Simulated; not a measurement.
Structure: a 12-atom cell of ZrSnO4 built on monoclinic HfO2 (relaxed group Pc), at its r2SCAN minimum. The symmetry is Pc (No. 7, monoclinic); conventional cell a = 5.160 Å, b = 5.027 Å, c = 5.488 Å, β = 94.9°, 11.82 Å³ an atom. Zr has 7 O at 2.02–2.43 Å; Sn has 6 O at 2.01–2.24 Å; O has 1 Sn at 2.03 Å and 2 Zr at 2.04–2.23 Å; O has 2 Sn at 2.07–2.24 Å and 2 Zr at 2.19–2.43 Å; O has 1 Sn at 2.01 Å and 2 Zr at 2.02–2.20 Å; O has 2 Sn at 2.03–2.09 Å and 1 Zr at 2.15 Å.

```
Zr Sn O
1.0
     5.15618    0.00000    0.20132
     0.00000    5.02724    0.00000
    -0.68070    0.00000    5.44572
Zr Sn O
2 2 8
Direct
  0.27738 0.22612 0.71300
  0.27738 0.77388 0.21300
  0.75119 0.73800 0.81504
  0.75119 0.26200 0.31504
  0.42441 0.54782 0.90347
  0.55564 0.96870 0.54517
  0.55564 0.03130 0.04517
  0.42441 0.45218 0.40347
  0.06516 0.03232 0.39704
  0.92622 0.54897 0.12627
  0.92622 0.45103 0.62627
  0.06516 0.96768 0.89704
```

4 runs of a PAW code on this cell differ in the functional (and in the settings that go with it). Levels are in eV from each run's valence top; v1 is the last filled band, c1 the first empty one.

Run A, mean stress 0.0 GPa (compression positive):
```tsv
point	v4	v3	v2	v1	c1	c2
Γ	-0.58	-0.35	-0.15	-0.10	3.75	5.23
Z	-0.61	-0.34	-0.28	-0.20	4.30	4.84
D	-0.81	-0.81	-0.44	-0.44	5.08	5.08
```

Run B, mean stress +5.8 GPa (compression positive):
```tsv
point	v4	v3	v2	v1	c1	c2
Γ	-0.59	-0.34	-0.14	-0.10	3.14	4.69
Z	-0.61	-0.34	-0.28	-0.19	3.73	4.22
D	-0.81	-0.81	-0.44	-0.44	4.52	4.52
```

Run C, mean stress -2.0 GPa (compression positive):
```tsv
point	v4	v3	v2	v1	c1	c2
Γ	-0.56	-0.34	-0.15	-0.10	4.79	6.42
Z	-0.55	-0.34	-0.29	-0.22	5.43	5.96
D	-0.82	-0.82	-0.46	-0.46	6.27	6.27
```

Run D, mean stress -2.1 GPa (compression positive):
```tsv
point	v4	v3	v2	v1	c1	c2
Γ	-0.55	-0.33	-0.15	-0.10	5.54	7.20
Z	-0.54	-0.34	-0.29	-0.22	6.19	6.73
D	-0.82	-0.82	-0.46	-0.46	7.04	7.04
```

Q: Match the runs to PBE, r2SCAN, HSE06, PBE0.

A: A is r2SCAN, B is PBE, C is HSE06, D is PBE0. In order of the gap: PBE 3.14, r2SCAN 3.75, HSE06 4.79, PBE0 5.54 eV. The stress vanishes for r2SCAN, which relaxed the cell.

All values are calculated for a non-magnetic cell, which may be hypothetical.

Spin-orbit coupling is left out.

The stress of a hybrid is loosely converged in these runs.

The meshes of the hybrids are coarse, so their gaps aren't converged to the digits shown.

Wall time of the runs with 12 atoms in the input: r2SCAN single point, 6.3 s; PBE band structure, 6.5 s; r2SCAN relaxation, 21 s; PBE relaxation, 39 s; PBE0 single point, 73 s; HSE06 single point, 1.7 min. They ran on one NVIDIA H100 GPU, with 2 threads of AMD EPYC 7R13 (Zen 3). The times give a sense of scale, and aren't a controlled comparison. The hosts were shared, and the program was a development build.
